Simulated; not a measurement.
C started midway between two neighbours in zincblende AlN, 65 atoms, charge −1

Computed with the unnamed code, DFT, HSE06, PAW, plane waves.

The input as it was run:

```yaml
crystal:
  lattice:
    - [8.755444, 0.000000, 0.000000]
    - [0.000000, 8.755444, 0.000000]
    - [0.000000, 0.000000, 8.755444]
  atoms:
    - { symbol: Al, position: [0.997255, 0.999089, 0.999383] }
    - { symbol: Al, position: [0.999792, 0.999575, 0.498061] }
    - { symbol: Al, position: [0.999791, 0.497765, 0.999869] }
    - { symbol: Al, position: [0.000039, 0.498248, 0.498542] }
    - { symbol: Al, position: [0.496181, 0.004656, 0.004950] }
    - { symbol: Al, position: [0.498904, 0.998729, 0.500740] }
    - { symbol: Al, position: [0.498905, 0.500446, 0.999021] }
    - { symbol: Al, position: [0.484941, 0.475366, 0.475660], spin: 0.25 }
    - { symbol: Al, position: [0.247155, 0.248971, 0.998676] }
    - { symbol: Al, position: [0.243643, 0.245031, 0.497723] }
    - { symbol: Al, position: [0.245662, 0.749772, 0.001579] }
    - { symbol: Al, position: [0.247653, 0.748072, 0.499382] }
    - { symbol: Al, position: [0.748395, 0.248658, 0.999836] }
    - { symbol: Al, position: [0.747574, 0.252129, 0.499918] }
    - { symbol: Al, position: [0.747658, 0.748629, 0.997204] }
    - { symbol: Al, position: [0.752209, 0.751730, 0.494223] }
    - { symbol: Al, position: [0.247155, 0.998382, 0.249267] }
    - { symbol: Al, position: [0.245663, 0.001284, 0.750067] }
    - { symbol: Al, position: [0.243641, 0.497427, 0.245325] }
    - { symbol: Al, position: [0.247653, 0.499087, 0.748368] }
    - { symbol: Al, position: [0.748395, 0.999544, 0.248952] }
    - { symbol: Al, position: [0.747659, 0.996909, 0.748926] }
    - { symbol: Al, position: [0.747574, 0.499624, 0.252429] }
    - { symbol: Al, position: [0.752209, 0.493930, 0.752020] }
    - { symbol: Al, position: [0.996769, 0.248102, 0.248397] }
    - { symbol: Al, position: [0.001426, 0.246517, 0.750022] }
    - { symbol: Al, position: [0.001428, 0.749729, 0.246811] }
    - { symbol: Al, position: [0.999151, 0.748859, 0.749154] }
    - { symbol: Al, position: [0.496248, 0.242542, 0.242838] }
    - { symbol: Al, position: [0.498964, 0.251754, 0.747157] }
    - { symbol: Al, position: [0.498966, 0.746860, 0.252054] }
    - { symbol: Al, position: [0.487029, 0.771043, 0.771338] }
    - { symbol: N, position: [0.123202, 0.123723, 0.124017] }
    - { symbol: N, position: [0.123421, 0.122213, 0.624178] }
    - { symbol: N, position: [0.123420, 0.623882, 0.122507] }
    - { symbol: N, position: [0.124074, 0.624166, 0.624461] }
    - { symbol: N, position: [0.624614, 0.123603, 0.123897] }
    - { symbol: N, position: [0.623572, 0.124623, 0.624774] }
    - { symbol: N, position: [0.623572, 0.624477, 0.124921] }
    - { symbol: N, position: [0.644884, 0.682497, 0.682804], spin: 0.25 }
    - { symbol: N, position: [0.372122, 0.373452, 0.122754] }
    - { symbol: N, position: [0.365883, 0.369467, 0.622146] }
    - { symbol: N, position: [0.372677, 0.874055, 0.126046] }
    - { symbol: N, position: [0.369445, 0.876762, 0.625700] }
    - { symbol: N, position: [0.873930, 0.374118, 0.124123] }
    - { symbol: N, position: [0.882839, 0.369083, 0.624741] }
    - { symbol: N, position: [0.874114, 0.874059, 0.124475] }
    - { symbol: N, position: [0.879556, 0.876700, 0.622972] }
    - { symbol: N, position: [0.372120, 0.122459, 0.373746] }
    - { symbol: N, position: [0.372676, 0.125751, 0.874351] }
    - { symbol: N, position: [0.365879, 0.621849, 0.369761] }
    - { symbol: N, position: [0.369443, 0.625406, 0.877058] }
    - { symbol: N, position: [0.873932, 0.123827, 0.374413] }
    - { symbol: N, position: [0.874115, 0.124180, 0.874353] }
    - { symbol: N, position: [0.882843, 0.624449, 0.369377] }
    - { symbol: N, position: [0.879557, 0.622676, 0.876995] }
    - { symbol: N, position: [0.123097, 0.371704, 0.372000] }
    - { symbol: N, position: [0.124619, 0.373359, 0.874875] }
    - { symbol: N, position: [0.124619, 0.874581, 0.373655] }
    - { symbol: N, position: [0.123496, 0.875283, 0.875577] }
    - { symbol: N, position: [0.623391, 0.359204, 0.359505], spin: 0.25 }
    - { symbol: N, position: [0.622611, 0.373611, 0.876809] }
    - { symbol: N, position: [0.622611, 0.876519, 0.373905] }
    - { symbol: N, position: [0.623359, 0.888117, 0.888412] }
    - { symbol: C, position: [0.642371, 0.572244, 0.572525], spin: 0.25 }
  symmetry: { detect: false }
kpoints:
  mp_grid: { grid: [1, 1, 1], shift: [0.25, 0.25, 0.25] }
hamiltonian:
  xc: hse06
total_charge: -1
magnetization:
  spin_polarized: true
scf:
  occupations: { method: fermi_dirac, width: 0.01 }
output:
  forces: true
  eigenvalues: true
  populations: true
  charged_corrections: { epsilon: 8.5 }
  eigenstates: { kpoints: [[0.25, 0.25, 0.25]], e_range: [-6.0, 6.0], localisation: true }
```

Started with:

```sh
dft run in.yaml --threads 7 --pin off --max-ram 13300MiB --runs-dir r --events-out ev --progress --plain
```

Output (machine lines and repeated set-up lines are left out; […] marks rows cut from tables):

```
Pseudopotentials: kind: paw
Functional definition: HSE06
  parameter a = 0.25
  parameter omega = 0.11/bohr
  exchange = pbe_x - a*pbe_x_sr(omega) + a*exact_x_sr(omega)
  correlation = pbe_c
Crystal: 65 atoms, lattice volume = 671.173 Å³
Basis set: ecut = 420 eV, 13205 PW (Γ), exchange–correlation on 120×120×120 points (8 copies of the dense FFT grid, shifted against one another)
Bands: 196, of which v1, the nominal top of the filled ones, is band 131 counted from 1 (130 counted from 0)
Symmetry: 1 space group operations
k-points: 1
Non-local potential: Al, projectors of the file, l = 0: 2, l = 1: 2, l = 2: 1
Non-local potential: N, projectors of the file, l = 0: 2, l = 1: 2, l = 2: 1
Non-local potential: C, projectors of the file, l = 0: 2, l = 1: 2, l = 2: 1
PAW form: soft (Blöchl's): semilocal exchange-correlation on the pseudo side does not see the compensation charge
PAW frozen core: Al, regenerated for the run's functional, and the local potential with it (the file was generated under x = pbe(κ = 0.804, μ = 0.2195149727645171), c = pbe(β = 0.06672455060314922))
PAW frozen core: N, regenerated for the run's functional, and the local potential with it (the file was generated under x = pbe(κ = 0.804, μ = 0.2195149727645171), c = pbe(β = 0.06672455060314922))
PAW frozen core: C, regenerated for the run's functional, and the local potential with it (the file was generated under x = pbe(κ = 0.804, μ = 0.2195149727645171), c = pbe(β = 0.06672455060314922))
PAW one-centre angular grid: Al, 110 points (default); XC on 64 Gauss nodes
PAW one-centre angular grid: N, 110 points (default); XC on 64 Gauss nodes
PAW one-centre angular grid: C, 110 points (default); XC on 64 Gauss nodes
Initial density: superposition of atomic densities (chi_scale 0.1, normalization cell, long waves kept (reshape's long-wave potential 0.10 eV rms))
Starting moments: Σ|m| = 1 μB on 4 of 65 sites
Initial wavefunctions: pseudopotential atomic-orbital guess
Functional: x = pbe(κ = 0.804, μ = 0.2195149727645171), c = pbe(β = 0.06672455060314922), warm-up for x = pbe(κ = 0.804, μ = 0.2195149727645171) + 0.25 (exact − pbe) at short range (hse, ω = 0.20786987370883472 Å⁻¹), c = pbe(β = 0.06672455060314922); HSE06 as pw.x's `hse` composes it (authors' and Libxc's form: `xc: wpbeh`)
iter 1 solved again at ethr=5.85e-2 eV; its pass at ethr=1.00e-1 eV (dr2=1.53e2 eV) is discarded
SCF iter   1: F=—  HF=-29853.033606 eV  |F-HF|=—  |Δ(HF+E_count)|=         —  Δρ=6.84e-2 (↑6.84e-2 ↓6.78e-2)  dr2=1.53e2  dr2_m=2.27e-1  M=1.000 μB ∫|m|=1.066 μB  β_m=0.30  ethr=5.85e-2  ⟨swp⟩=2.0  Hψ=2272  notcnv=0
preconditioner: auto → none  [insulator: Δε(μ)=0.279 eV  Ē_g=14.314 eV  σ=0.010 eV  W_gap=1.00  n_scr=146 (ndim 8)  ℏωp=23.2 eV  f_vac=0.000  D(μ)=0.00/eV (n_scr^D=0)]
iter 2 solved again at ethr=5.57e-3 eV; its pass at ethr=5.85e-2 eV (dr2=1.45e1 eV) is discarded
SCF iter   2: F=—  HF=-29810.895745 eV  |F-HF|=—  |Δ(HF+E_count)|=    4.21e1  Δρ=2.26e-2 (↑2.26e-2 ↓2.26e-2)  dr2=1.23e1  dr2_m=9.08e-2  M=1.000 μB ∫|m|=1.091 μB  β_m=0.30  ethr=5.57e-3  ⟨swp⟩=10.0  Hψ=1901  notcnv=0
eigensolver tolerance schedule: the retry pair's looser diagonalisation over-reported the residual by 0.18 of it (diagonalisation noise at 0.20 of the residual, at the tolerance the schedule requests for it); recorded, not acted on — ethr = c·dr2/N_el stays at c = 1.0e-1
SCF iter   3: F=—  HF=-29808.737826 eV  |F-HF|=—  |Δ(HF+E_count)|=    2.16e0  Δρ=1.52e-2 (↑1.52e-2 ↓1.52e-2)  dr2=2.71e0  dr2_m=4.45e-2  M=1.000 μB ∫|m|=1.099 μB  β_m=0.30  ethr=4.73e-3  ⟨swp⟩=3.0  Hψ=824  notcnv=0
SCF iter   4: F=—  HF=-29808.510236 eV  |F-HF|=—  |Δ(HF+E_count)|=   2.28e-1  Δρ=2.82e-3 (↑2.82e-3 ↓2.75e-3)  dr2=7.94e-2  dr2_m=2.62e-2  M=1.000 μB ∫|m|=1.095 μB  β_m=0.30  ethr=1.04e-3  ⟨swp⟩=4.5  Hψ=866  notcnv=0  defer=9
SCF iter   5: F=—  HF=-29808.547360 eV  |F-HF|=—  |Δ(HF+E_count)|=   3.71e-2  Δρ=1.81e-3 (↑1.75e-3 ↓1.81e-3)  dr2=1.34e-2  dr2_m=1.47e-2  M=1.000 μB ∫|m|=1.093 μB  β_m=0.30  ethr=3.04e-5  ⟨swp⟩=9.0  Hψ=1444  notcnv=0  defer=4
SCF iter   6: F=—  HF=-29808.554987 eV  |F-HF|=—  |Δ(HF+E_count)|=   7.63e-3  Δρ=1.28e-3 (↑1.28e-3 ↓1.24e-3)  dr2=2.08e-3  dr2_m=8.56e-3  M=1.000 μB ∫|m|=1.097 μB  β_m=0.30  ethr=5.15e-6  ⟨swp⟩=5.0  Hψ=873  notcnv=0  defer=4
Mixer restart at iter 6: flushing history
spin-set hold released at iteration 6 (site moments contracting): the magnetisation degrees of freedom join the quasi-Newton model from the next iteration; the mixer history was flushed
SCF iter   7: F=—  HF=-29808.560328 eV  |F-HF|=—  |Δ(HF+E_count)|=   5.34e-3  Δρ=9.48e-4 (↑9.48e-4 ↓9.25e-4)  dr2=7.64e-4  dr2_m=4.87e-3  M=1.000 μB ∫|m|=1.099 μB  β_m=0.65  ethr=7.98e-7  ⟨swp⟩=6.0  Hψ=835  notcnv=0  defer=2
SCF iter   8: F=—  HF=-29808.568229 eV  |F-HF|=—  |Δ(HF+E_count)|=   7.90e-3  Δρ=2.52e-4 (↑2.52e-4 ↓2.17e-4)  dr2=3.08e-3  dr2_m=1.16e-4  M=1.000 μB ∫|m|=1.110 μB  β_m=0.50  ethr=2.93e-7  ⟨swp⟩=8.0  Hψ=1339  notcnv=0  defer=2
SCF iter   9: F=—  HF=-29808.567702 eV  |F-HF|=—  |Δ(HF+E_count)|=   5.27e-4  Δρ=8.85e-5 (↑6.83e-5 ↓8.85e-5)  dr2=1.25e-4  dr2_m=2.59e-5  M=1.000 μB ∫|m|=1.112 μB  β_m=0.50  ethr=2.93e-7  ⟨swp⟩=7.5  Hψ=1059  notcnv=0  defer=2
[…]
SCF 1 stopped early in 10 iterations: F = -29808.567719 eV  dr2 = 4.61e-6
  greatest PAW one-centre occupation: 0.814 electrons in one spin orbital (limit 2), on the N atom at site 39 (counted from 0), in its partial waves of l = 0
Initial density: handed on by an earlier stage of this run
Starting moments: Σ|m| = 1 μB on 4 of 65 sites; this step starts from the density that it was given
Initial wavefunctions: those handed on with the density
Functional: x = pbe(κ = 0.804, μ = 0.2195149727645171) + 0.25 (exact − pbe) at short range (hse, ω = 0.20786987370883472 Å⁻¹), c = pbe(β = 0.06672455060314922); HSE06 as pw.x's `hse` composes it (authors' and Libxc's form: `xc: wpbeh`)
Exchange kernel: α = 0.2500, screened, ω = 0.2079 Å⁻¹, Wigner–Seitz truncation, v(0) = 833.9805 eV·Å³, q-mesh 1×1×1, nearest image of the exchange supercell L = 8.76 Å, pair-density grid 45×45×45, without the augmentation charges, whose exchange is taken in its separable form (sized by the pseudopotential files, 60×60×60 at the most)
Frozen-core exchange: fock
[…]
preconditioner: auto → none  [insulator: Δε(μ)=2.006 eV  Ē_g=15.214 eV  σ=0.010 eV  W_gap=1.00  n_scr=146 (ndim 8)  ℏωp=23.2 eV  f_vac=0.000  D(μ)=0.00/eV (n_scr^D=0)]
[…]
SCF iter   5: F=—  HF=-29823.264254 eV  |F-HF|=—  |Δ(HF+E_count)|=   5.55e-5  Δρ=6.07e-5 (↑6.07e-5 ↓4.74e-5)  dr2=5.99e-5  dr2_m=5.56e-6  M=1.000 μB ∫|m|=1.156 μB  β_m=0.50  ethr=1.76e-8  ⟨swp⟩=6.0  Hψ=1120  notcnv=0
SCF iter   6: F=-29823.264230 eV  HF=-29823.264235 eV  |F-HF|=4.64e-6  |Δ(HF+E_count)|=   1.92e-5  Δρ=3.16e-5 (↑3.16e-5 ↓2.71e-5)  dr2=8.92e-6  dr2_m=2.61e-6  M=1.000 μB ∫|m|=1.157 μB  ethr=1.76e-8  ⟨swp⟩=5.5  Hψ=696  notcnv=0
SCF 2 stopped early in 6 iterations: F = -29823.264230 eV  dr2 = 8.92e-6
  Residual-converged pass: ⟨swp⟩=3.5  Hψ=915  notcnv=0  max |occ|·‖R‖ = 5.4e-6 eV (tolerance 6.7e-6 eV)  dr2=7.70e-6  dr2_m=2.62e-6  dr2_onsite=7.59e-7  max |Δocc| = 0.0e0
  greatest PAW one-centre occupation: 0.815 electrons in one spin orbital (limit 2), on the N atom at site 39 (counted from 0), in its partial waves of l = 0
hybrid outer 1: dexx = +1.029e-1 eV, tail = 7.17e-5 eV
SCF iter   1: F=—  HF=-29823.263887 eV  |F-HF|=—  |Δ(HF+E_count)|=         —  Δρ=1.38e-5 (↑1.38e-5 ↓1.33e-5)  dr2=3.63e-6  dr2_m=2.67e-7  M=1.000 μB ∫|m|=1.157 μB  β_m=0.30  ethr=1.37e-7  ⟨swp⟩=9.0  Hψ=1006  notcnv=0
preconditioner: auto → none  [insulator: Δε(μ)=2.049 eV  Ē_g=15.219 eV  σ=0.010 eV  W_gap=1.00  n_scr=146 (ndim 8)  ℏωp=23.2 eV  f_vac=0.000  D(μ)=0.00/eV (n_scr^D=0)]
SCF iter   2: F=—  HF=-29823.263889 eV  |F-HF|=—  |Δ(HF+E_count)|=   1.30e-6  Δρ=1.14e-5 (↑1.03e-5 ↓1.14e-5)  dr2=1.83e-6  dr2_m=2.14e-7  M=1.000 μB ∫|m|=1.157 μB  β_m=0.50  ethr=1.30e-9  ⟨swp⟩=5.5  Hψ=949  notcnv=0  defer=6
SCF iter   3: F=—  HF=-29823.263889 eV  |F-HF|=—  |Δ(HF+E_count)|=   2.40e-7  Δρ=7.11e-6 (↑7.11e-6 ↓6.33e-6)  dr2=8.55e-7  dr2_m=5.92e-8  M=1.000 μB ∫|m|=1.157 μB  β_m=0.44  ethr=6.97e-10  ⟨swp⟩=7.5  Hψ=982  notcnv=0  defer=2
SCF iter   4: F=—  HF=-29823.263889 eV  |F-HF|=—  |Δ(HF+E_count)|=   3.27e-7  Δρ=3.88e-6 (↑3.88e-6 ↓3.58e-6)  dr2=1.07e-7  dr2_m=4.27e-8  M=1.000 μB ∫|m|=1.157 μB  β_m=0.72  ethr=3.08e-10  ⟨swp⟩=3.0  Hψ=681  notcnv=0  defer=12
SCF iter   5: F=—  HF=-29823.263889 eV  |F-HF|=—  |Δ(HF+E_count)|=   6.52e-8  Δρ=2.00e-6 (↑2.00e-6 ↓1.94e-6)  dr2=1.11e-7  dr2_m=4.46e-9  M=1.000 μB ∫|m|=1.157 μB  β_m=0.60  ethr=4.05e-11  ⟨swp⟩=7.0  Hψ=1220  notcnv=0  defer=6
SCF iter   6: F=—  HF=-29823.263889 eV  |F-HF|=—  |Δ(HF+E_count)|=   3.19e-8  Δρ=9.91e-7 (↑8.95e-7 ↓9.91e-7)  dr2=1.99e-8  dr2_m=8.77e-10  M=1.000 μB ∫|m|=1.157 μB  β_m=0.60  ethr=4.05e-11  ⟨swp⟩=4.0  Hψ=686  notcnv=0  defer=9
SCF iter   7: F=—  HF=-29823.263889 eV  |F-HF|=—  |Δ(HF+E_count)|=   4.55e-9  Δρ=2.89e-7 (↑2.89e-7 ↓2.48e-7)  dr2=9.45e-10  dr2_m=1.90e-10  M=1.000 μB ∫|m|=1.157 μB  β_m=0.73  ethr=7.53e-12  ⟨swp⟩=5.0  Hψ=940  notcnv=0  defer=9
SCF iter   8: F=-29823.263889 eV  HF=-29823.263889 eV  |F-HF|=2.58e-10  |Δ(HF+E_count)|=  4.73e-11  Δρ=1.16e-7 (↑1.12e-7 ↓1.16e-7)  dr2=3.19e-10  dr2_m=2.21e-11  M=1.000 μB ∫|m|=1.157 μB  ethr=1.46e-12 (applied; sched 1.00e-12)  ⟨swp⟩=7.5  Hψ=689  notcnv=0
SCF 3 converged in 8 iterations: F = -29823.263889 eV  dr2 = 3.19e-10
  Residual-converged pass: ⟨swp⟩=3.0  Hψ=735  notcnv=0  max |occ|·‖R‖ = 2.6e-7 eV (tolerance 2.7e-7 eV)  dr2=3.64e-10  dr2_m=2.37e-11  dr2_onsite=1.42e-11  max |Δocc| = 0.0e0
hybrid outer 2: dexx = +1.452e-6 eV, tail = 5.16e-9 eV, Δε = 1.51e-3 eV (about 1.50e-5 eV left of the loop's levels), ΔF = 2.60e-3 eV/Å (tail 1.12e-4)
NSCF: frozen V_eff on 1 k-points
this state was not tested for a lower state beside it, because the functional holds exact exchange (a hybrid, or Hartree-Fock), whose exchange loop this test does not read (fock_operator); the stability check (scf.self_checks: high) cannot read this state: a pseudopotential is PAW: the check reads norm-conserving sets alone
hybrid SCF converged: 2 outer / 14 inner (+10 warm-up), last move |dexx| = 1.45e-6 eV, tail = 5.16e-9 eV
Magnetization: 1.0000 μB (131.0000 up, 130.0000 down)
Absolute magnetization: 1.1612 μB (∫|ρ↑−ρ↓|, with the PAW one-centre terms)
Spin contamination: 0.0073 ħ² per cell (⟨S²⟩ above its minimum at these occupations)
Per-site moments (μB) at R_I (Å): [(1.7815835353629122e-5, 0.7783333166345366), (0.0002865120350206318, 0.7674818735404937), (0.0002867075145368518, 0.7674756982631732), (-0.0003279119156413114, 0.7775072915019378), (-5.3265656353569435e-5, 0.751847888569965), (-8.492181267741978e-5, 0.7773448042060986), (-8.494465138178783e-5, 0.7773468298030127), (0.020670048594653802, 0.7537165888812263), (-1.3
Free energy (F): -29823.263889 eV
Harris-Foulkes:  -29823.263889 eV  (|F-HF|=2.58e-10)
Internal energy: -29823.263889 eV  (E = F + TS)
E sigma→0 (E₀):  -29823.263889 eV
Fermi energy:    10.147196 eV
--- Per-component energies (eV) ---
  E_band       = 147.843448
  E_kinetic    = 5237.867115
  E_local      = -7256.754679  (includes V_loc(G=0)·N_el)
  E_nonlocal   = 1770.442022
  E_hartree    = 2529.396768
  E_xc         = -2692.405129
  E_vxc        = -2842.851269  (∫ρ·V_xc dr)
  E_exx        = -584.693978  (= α·E_x^exact, valence–valence)
  E_paw        = -19202.192080  (= ΣΔE_a)
  E_vpaw       = -650.268548  (= ΣTr[D̂ρ^β])
  E_aug_tail   = 0.003117  (compensation charges beyond the density's cutoff)
  E_ewald      = -9622.765987
  E_core_change = -2.161050  (= ΣΔE_core)
  E_smearing   = -0.000000  (= −TS)
  E_closure    = -0.000006  (closes the sum)
  E_deformation_potential = -17.286714  (in the stress; not in F)
  Σ components = -29823.263889   (vs F -29823.263889, Δ=0.00e0)
--- Forces (eV/Å), atoms counted from 1 ---
  atom   1  Al    -0.02634497    -0.00486760    -0.00471176
  atom   2  Al    -0.04876854    -0.02141990     0.04725794
  atom   3  Al    -0.04874127     0.04725735    -0.02121263
  atom   4  Al    -0.04528654     0.00362032     0.00359104
  atom   5  Al     0.06895838    -0.02161134    -0.02123203
  atom   6  Al     0.00394649    -0.01758071    -0.00512731
  atom   7  Al     0.00391117    -0.00515917    -0.01731940
  atom   8  Al     0.20925155     0.11048457     0.11092990
  atom   9  Al     0.02725165     0.02019431    -0.01427400
  atom  10  Al     0.03238531     0.01370086     0.03855520
  atom  11  Al     0.01377961    -0.03054051     0.00241205
  atom  12  Al     0.02559304    -0.01148248     0.00197899
  atom  13  Al     0.00553091     0.01375708    -0.00724527
  atom  14  Al     0.01429873     0.02622316     0.00610848
  atom  15  Al     0.02565734     0.00330893    -0.01414379
  atom  16  Al    -0.15092379    -0.13634019     0.15426989
  atom  17  Al     0.02723115    -0.01457974     0.01980113
  atom  18  Al     0.01366199     0.00227399    -0.03059234
  atom  19  Al     0.03251618     0.03850616     0.01358010
  atom  20  Al     0.02568706     0.00201640    -0.01157554
  atom  21  Al     0.00564004    -0.00747766     0.01362965
  atom  22  Al     0.02552782    -0.01433216     0.00321059
  atom  23  Al     0.01429450     0.00578522     0.02608407
  atom  24  Al    -0.15138297     0.15436921    -0.13625285
  atom  25  Al    -0.02562618     0.01665819     0.01658884
  atom  26  Al    -0.05694207     0.03683942    -0.04399345
  atom  27  Al    -0.05711333    -0.04408040     0.03676287
  atom  28  Al    -0.06113634    -0.00450525    -0.00442286
  atom  29  Al     0.06939901     0.03620158     0.03596831
  atom  30  Al     0.00458833     0.03111252    -0.00390057
  atom  31  Al     0.00423789    -0.00368459     0.03056948
  atom  32  Al     0.25679144    -0.15941992    -0.15926841
  atom  33  N     -0.00193657    -0.00390314    -0.00376970
  atom  34  N      0.01714899     0.00271511    -0.00322875
  atom  35  N      0.01716596    -0.00310919     0.00271120
  atom  36  N      0.01740039    -0.00094136    -0.00085875
  atom  37  N     -0.05070568     0.00393495     0.00377998
  atom  38  N     -0.02416969    -0.00797930    -0.00451786
  atom  39  N     -0.02413808    -0.00440882    -0.00815622
  atom  40  N     -0.03718389    -0.00731563    -0.00830865
  atom  41  N     -0.02727278    -0.02679582    -0.00506171
  atom  42  N     -0.03918679    -0.04258070    -0.05333224
  atom  43  N     -0.03104025     0.02487638    -0.01131497
  atom  44  N     -0.03660611     0.04242314     0.05014797
  atom  45  N      0.02250379    -0.03274299    -0.01572926
  atom  46  N      0.07689690    -0.05595406     0.02991423
  atom  47  N      0.02457757     0.01964628    -0.00041032
  atom  48  N      0.08218017     0.08586232    -0.02013206
  atom  49  N     -0.02705003    -0.00490484    -0.02653100
  atom  50  N     -0.03095645    -0.01154244     0.02472359
  atom  51  N     -0.03877365    -0.05318045    -0.04240415
  atom  52  N     -0.03652166     0.05013804     0.04228008
  atom  53  N      0.02237117    -0.01569207    -0.03271133
  atom  54  N      0.02443626    -0.00023638     0.01963792
  atom  55  N      0.07664123     0.02976040    -0.05585387
  atom  56  N      0.08216221    -0.02000545     0.08575053
  atom  57  N      0.00954380    -0.01470220    -0.01473975
  atom  58  N      0.00820575    -0.02174784     0.01219159
  atom  59  N      0.00835750     0.01220113    -0.02175748
  atom  60  N      0.01443234     0.00719340     0.00724279
  atom  61  N     -0.07717151    -0.02815389    -0.02895838
  atom  62  N      0.00107935    -0.04612447     0.03907890
  atom  63  N      0.00102219     0.03901630    -0.04587142
  atom  64  N     -0.08041592     0.02663482     0.02675776
  atom  65  C     -0.18093711    -0.00765461    -0.00663717
  max |Σ_I F_I| component: 6.70e-5 eV/Å
--- Charged-cell corrections in eV (Makov–Payne, q = -1.000 e, ε = 8.500) ---
  F (periodic)     = -29823.263889  (uncorrected; the corrections below are reported, never added to it)
  E_corr1          = +0.274492  (monopole, q²α_M/2εL)
  F Makov-Payne    = -29822.989397  (F + E_corr1; no measured alignment; for a localised charge, not one spread in a band: unchecked)
--- Band table (eV) ---
  k-point 0 ↑: bands = ["-11.4034", "-10.1038", "-9.5815", "-9.5676", "-9.3995", "-9.0654", "-9.0430", "-8.8770", "-8.5894", "-8.5764", "-8.5760", "-8.4748", "-8.3026", "-8.2774", "-8.2596", "-8.2551", "-8.2410", "-8.2196", "-8.1455", "-8.0567", "-7.8985", "-7.8665", "-7.8500", "-7.7593", "-7.7168", "-7.7050", "-7.6866", "-7.6515", "-7.6452", "-7.6199", "-7.5853", "-7.5098", "-2.1428", "-0.0637",  …
  k-point 0 ↓: bands = ["-10.9548", "-10.0858", "-9.5756", "-9.5628", "-9.3866", "-9.0587", "-9.0383", "-8.8645", "-8.5842", "-8.5716", "-8.5620", "-8.4663", "-8.3008", "-8.2732", "-8.2560", "-8.2536", "-8.2336", "-8.2119", "-8.1376", "-8.0419", "-7.8902", "-7.8586", "-7.8404", "-7.7554", "-7.7084", "-7.6989", "-7.6853", "-7.6479", "-7.6394", "-7.6111", "-7.5735", "-7.4846", "-1.4753", "-0.0223",  …
--- Löwdin populations: 65 sites ---
  site symbol       q [e]    m [muB]
     0     Al      1.9054     0.0002
     1     Al      1.8984     0.0004
[…]
    63      N      6.0626     0.0001
    64      C      4.7000     0.5412
  spilling = 0.008734 (of n_electrons = 261.000000)
```

Absolute energies hang on the potentials; compare differences alone.

The atoms are those of an earlier PBEsol relaxation. One k point and one spin start were run, so the state needn't be the lowest, and an added charge can sit in a band of the host.

Time: 4.7 min of wall time on 7 threads of a Neoverse-V2 processor, on a host shared with other runs; peak host memory 2.9 GiB.
